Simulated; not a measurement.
Structure: CaMgF₄ on the sites of the fluorite structure (relaxed group R-3m), at its r2SCAN minimum. Around Mg lie 8 F at 2.07–2.23 Å; around F lie 1 Mg at 2.07 Å and 3 Ca at 2.31 Å; around F lie 3 Mg at 2.23 Å and 1 Ca at 2.32 Å; around Ca lie 8 F at 2.31–2.32 Å.

Space group R-3m:H (No. 166). a = 3.712 Å, b = 3.712 Å, c = 17.592 Å, α = 90.00°, β = 90.00°, γ = 120.00°

| atom | site | symmetry | x | y | z |
| --- | --- | --- | --- | --- | --- |
| Mg | 3a | -3m | 0.0000 | 0.0000 | 0.0000 |
| F | 6c | 3m | 0.3333 | 0.6667 | 0.7843 |
| F | 6c | 3m | 0.6667 | 0.3333 | 0.7015 |
| Ca | 3b | -3m | 0.6667 | 0.3333 | 0.8333 |

The questions ask for values computed with an electronic-structure code on this geometry. The cell comes from a prototype generator: it can be a known phase or a hypothetical one. Spin polarisation is off.

Task: Is there a gap with PBE, and of what kind?

Result: The PBE gap is indirect, 6.58 eV (F to Γ), below the direct gap of 7.08 eV at Γ.

Task: Estimate the gap with r2SCAN on 8×8×8.

Result: With r2SCAN the valence top lies at F and the conduction bottom at Γ, 7.33 eV higher; the smallest vertical gap, at Γ, is 7.84 eV. The gap differs by +0.75 eV from PBE's.

Task: Estimate the gap with PBE0 on 4×4×4.

Result: PBE0 gives an indirect gap of 9.47 eV, from F to Γ; the least direct gap is 9.99 eV at Γ. The gap differs by +2.89 eV from PBE's.

Task: What are ε∞ and the Born charges with r2SCAN?

Result: ε∞: 2.15 along x and y, 2.16 along z. Born charges, averaged over directions: Mg +2.15, F -1.14 to -1.11, Ca +2.34 e. The program notes that the ground state's band table doesn't vouch for all the bands that the response reads.

Task: Relaxed again with PBEsol, is the cell stable at the zone centre, and where do its optical modes lie?

Result: All optical modes at Γ are real, from 115 to 394 cm⁻¹ without the longitudinal term; this says nothing of other wave vectors. With the long-range field the highest mode reaches 526 cm⁻¹.

The meshes of the hybrids are coarse, so their gaps aren't converged to the digits shown.

Run times: 8 timed runs behind this needed 4.2 to 65 s of wall time each (median 20 s), on 2 threads of AMD EPYC 7R13 (Zen 3), plus one NVIDIA H100 GPU for 3 of the runs. Of these: PBE band structure (6 atoms), 4.2 s on 2 threads; r2SCAN single point (6 atoms), 6.5 s on 2 threads; PBEsol relaxation (6 atoms), 18 s on 2 threads; r2SCAN relaxation (6 atoms), 23 s on 2 threads; PBE0 single point (6 atoms), 60 s on one NVIDIA H100 GPU, with 2 threads; PBEsol phonon run, 65 s on one NVIDIA H100 GPU, with 2 threads. Each time covers all that its run computed. The hosts were shared, so the times are rough. The program was a development build.
